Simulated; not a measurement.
Level of theory: DFT PBE, scalar-relativistic, plane waves, PAW. Settings: cutoff 420 eV, Γ-centred meshes spaced at most about 0.3 Å⁻¹, and about 0.25 Å⁻¹ or finer for metals (2π included), Gaussian smearing. No spin polarisation.

Temperature and zero-point effects are left out.

Compare these two cells of ZrGa₂Se₂, each relaxed at this level.

A.

```xyz
5
Lattice="4.9036 0.0000 0.0000 -2.4518 4.2467 0.0000 0.0000 0.0000 5.5142" Properties=species:S:1:pos:R:3 pbc="T T T"
Zr    0.0000    0.0000    0.0000
Ga    0.0000    2.8311    2.7571
Ga    2.4518    1.4156    2.7571
Se    0.0000    2.8311    0.0000
Se    2.4518    1.4156    0.0000
```

B.

```xyz
5
Lattice="-1.7724 1.7724 8.4626 1.7724 -1.7724 8.4626 1.7724 1.7724 -8.4626" Properties=species:S:1:pos:R:3 pbc="T T T"
Zr    0.0000    0.0000    0.0000
Ga    0.0000    1.7724    4.2313
Ga    1.7724    0.0000    4.2313
Se    0.0000    0.0000    9.9914
Se    0.0000    0.0000    6.9338
```

Question: Which would you expect to be lower, and how large is the difference?

Answer: B is lower, by 0.33 eV/atom. A has space group P6/mmm (No. 191), 23.0 Å³/atom and no gap on its mesh; B has space group I4/mmm (No. 139), 21.3 Å³/atom and no gap. Counting Se atoms around Ga and Zr (those within 1.25 times the shortest such distance or 1.15 times the sum of covalent radii; the shortest distance is added where it is long for a bond), A has Zr 6, Ga 2 and B has Zr 8, Ga 4 from 3.2 Å. The denser one is the lower, and pressure would at first widen the difference. Both come from invented guesses. The lowest form computed isn't among them: it has space group P-3m1 (No. 164), 23.6 Å³/atom and lies 101 meV/atom below the best shown.

Cells relaxed within their symmetry can be saddle points. Some types were kept out of the candidates beforehand, so the set may lack a known form.
